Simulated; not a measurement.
The calculation used DFT PBE, scalar-relativistic, plane waves, PAW. Settings: cutoff 420 eV, Γ-centred meshes spaced at most about 0.3 Å⁻¹, and about 0.25 Å⁻¹ or finer for metals (2π included), Gaussian smearing. No spin polarisation.

These are static total energies at zero pressure.

Two relaxed structures of Sc₃Mo:

A. Space group Pm-3n (No. 223), cubic, a = 5.527 Å. Around Sc lie 2 Sc at 2.76 Å, 4 Mo at 3.09 Å and 8 Sc at 3.38 Å; around Mo lie 12 Sc at 3.09 Å.

B. Space group Pm-3m (No. 221), cubic, a = 4.367 Å. Around Sc lie 4 Mo at 3.09 Å and 8 Sc at 3.09 Å; Mo is surrounded by 12 Sc at 3.09 Å.

Problem. Which is lower in energy, and by how much?

Solution. B is lower, by 145 meV/atom. A has the A15 type, space group Pm-3n (No. 223), 21.1 Å³/atom and no gap on its mesh; B has the Cu3Au (L1_2) type, space group Pm-3m (No. 221), 20.8 Å³/atom and no gap. Counting all near atoms (those within 1.25 times the shortest distance at each site; a plus sign parts nearer from farther groups), A has Sc 2+12, Mo 12 and B has Sc 12, Mo 12. Even the lower one lies +0.17 eV/atom against the reference forms of the elements (uncorrected), so neither is stable at this level. Both come from invented guesses.

Cells relaxed within their symmetry can be saddle points.
